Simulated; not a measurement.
# YCl3, settings compared

The command:

```bash
dft run input.yaml --threads 1 --pin off --max-ram 2560MiB --backend cpu --events-out ev --progress --plain --runs-dir out
```

The input file (plane waves):

```yaml
crystal:
  lattice:
    - [4.719196, 0.0, 0.0]
    - [0.0, 4.719196, 0.0]
    - [0.0, 0.0, 4.719196]
  atoms:
    - { symbol: Cl, position: [0.0, 0.5, 0.5] }
    - { symbol: Cl, position: [0.5, 0.0, 0.5] }
    - { symbol: Cl, position: [0.5, 0.5, 0.0] }
    - { symbol: "Y", position: [0.0, 0.0, 0.0] }
  symmetry: { tolerance: 0.0003 }
kpoints:
  mp_grid: { grid: [4, 4, 4], shift: [0, 0, 0] }
magnetization:
  spin_polarized: false
scf:
  occupations: { method: cold, width: 0.1473 }
hamiltonian:
  pseudopotentials: { kind: paw }
  xc: pbe
basis:
  ecutwfc: 420
output:
  forces: true
  stress: true
  eigenvalues: true
```

Origin of the cell: a known structure type with other elements, at an estimated volume, so it need not be a known compound.

Output of this run (shortened):

```
Pseudopotentials: kind: paw
Pseudopotential: Cl, paw, valence charge 7, recommended cutoff 420 eV (normal), Cl.paw
Pseudopotential: Y, paw, valence charge 11, recommended cutoff 420 eV (normal), Y.paw
Functional definition: PBE
  exchange = pbe_x(kappa = kappa, mu = beta*pi^2/3)
  correlation = pbe_c(beta = beta)
Crystal: 4 atoms, lattice volume = 105.100 Å³
Basis set: ecut = 420 eV, 2103 PW (Γ), exchange–correlation on 64×64×64 points (8 copies of the dense FFT grid, shifted against one another)
Bands: 20, of which v1, the nominal top of the filled ones, is band 16 counted from 1 (15 counted from 0)
Symmetry: 48 space group operations
Space group: Pm-3m (ITA 221), of the structure as read, at distance tolerance 1.4e-3 Å
k-points: 10 of 64
[… 4 lines left out …]
Initial density: superposition of atomic densities (neutral atoms: chi_scale 0, normalization atom), corrected by the library's trained network
Functional: x = pbe(κ = 0.804, μ = 0.219515), c = pbe(β = 0.066725)
SCF iter   1: F=—  HF=-7092.637021 eV  Δρ=1.37e-3  dr2=2.15e-3
SCF iter   2: F=—  HF=-7092.638061 eV  S|Δr|=   5.16e-6  Δρ=7.47e-4  dr2=5.02e-4
SCF iter   3: F=—  HF=-7092.638391 eV  S|Δr|=   2.38e-6  Δρ=2.44e-4  dr2=7.47e-5
SCF iter   4: F=—  HF=-7092.638501 eV  S|Δr|=   5.25e-7  Δρ=5.26e-5  dr2=8.69e-6
SCF iter   5: F=—  HF=-7092.638504 eV  S|Δr|=   6.93e-7  Δρ=1.20e-5  dr2=3.40e-7
SCF iter   6: F=-7092.638504 eV  HF=-7092.638504 eV  S|Δr|=   9.61e-8  Δρ=4.19e-6  dr2=1.15e-8
SCF iter   7: F=—  HF=-7092.638510 eV  Δρ=7.44e-7  dr2=6.60e-10
SCF iter   8: F=-7092.638510 eV  HF=-7092.638510 eV  S|Δr|=  2.28e-10  Δρ=2.79e-7  dr2=9.54e-11
SCF 1 converged in 8 iterations: F = -7092.638510 eV  dr2 = 9.54e-11
SCF converged after 8 iterations
Stability not checked: this state was not tested for a lower state beside it, because cold or Methfessel-Paxton smearing, or corrected tetrahedra, fill the levels in a way that the test cannot read (fill_not_monotonic; […]
Free energy (F): -7092.638510 eV
F+E_penalty+E_count: -7092.638510 eV  (lagrangian_ev)
Harris-Foulkes:  -7092.638510 eV  (|F-HF|=1.60e-10)
Internal energy: -7092.638510 eV  (E = F + TS)
E sigma→0 (E₀):  -7092.638510 eV
Fermi energy:    5.453889 eV
Smearing:        width narrowed from 0.1473 eV (input) to 0.1320 eV after iteration 6, whose occupations did not sum to the number of electrons (Fermi level in a gap)
--- Per-component energies (eV) ---
  E_band       = -202.251436
  E_kinetic    = 774.990020
  E_local      = -1244.320204  (includes V_loc(G=0)·N_el)
  E_nonlocal   = 133.727730
  E_hartree    = 367.822446
  E_xc         = -490.886016
  E_vxc        = -559.965568  (∫ρ·V_xc dr)
  E_paw        = -4802.004440  (= ΣΔE_a)
  E_vpaw       = -42.328532  (= ΣTr[D̂ρ^β])
  E_aug_tail   = 0.000274  (compensation charges beyond the density's cutoff)
  E_ewald      = -1831.968319
  E_smearing   = 0.000000  (= −TS)
  E_count      = -0.000000  (occupations off the electron count; not in F)
  Σ components = -7092.638510   (vs F -7092.638510, Δ=0.00e0)
--- Forces (eV/Å), atoms counted from 1 ---
  atom   1  Cl     0.000000    -0.000000    -0.000000
  atom   2  Cl     0.000000    -0.000000     0.000000
  atom   3  Cl     0.000000    -0.000000     0.000000
  atom   4  Y      0.000000    -0.000000     0.000000
  max |Σ_I F_I| component: 0.0 eV/Å
--- Stress (GPa, compression-positive) ---
       -8.260824      -0.000000       0.000000
        0.000000      -8.260824       0.000000
        0.000000      -0.000000      -8.260824
  P = ⅓ Tr σ = -8.2608 GPa (-82.608 kbar)
```

The same input was run again with these changes:

1. `hamiltonian.hubbard` default → { sites: [{ species: "Y", l: d, u_eff: 2.0 }], double_counting: fll }; `crystal.symmetry` { tolerance: 0.0003 } → { detect: false }
2. `scf.convergence.dr2_threshold` default → 1.0e-11; `kpoints.mp_grid.grid` [4, 4, 4] → [3, 3, 3]
3. `scf.algorithm` default → direct_min
4. `kpoints.mp_grid.grid` [4, 4, 4] → [1, 1, 1]

| run | end | SCF iterations | P (GPa) | max force component (eV/Å) | gap on mesh (eV) | moment (μB) | ΔE(σ→0) (meV/atom) |
| --- | --- | --- | --- | --- | --- | --- | --- |
| base | converged | 8 | -8.26 | 0.000 | 0.99 | – | 0 |
| 1 | converged | 7 | -7.30 | 0.000 | 1.36 | – | – |
| 2 | converged | 9 | -8.23 | 0.000 | 1.16 | – | 2.56 |
| 3 | converged | 9 | -8.26 | 0.000 | 0.99 | – | 0.00 |
| 4 | converged | 67 | 4.73 | 0.000 | – | – | 1552.23 |

Energies are compared only where functional, datasets, charge and starting cell are the same.

Not properties of the system: run 4 (too coarse or loose: `kpoints.mp_grid.grid` = [1, 1, 1]).

Run 4: the k mesh is coarse if the cell is a metal.

The base run ran for 1.5 s on 1 thread of Arm Neoverse V2, with other jobs on the host, peak memory 0.31 GiB, from the program's own first density.
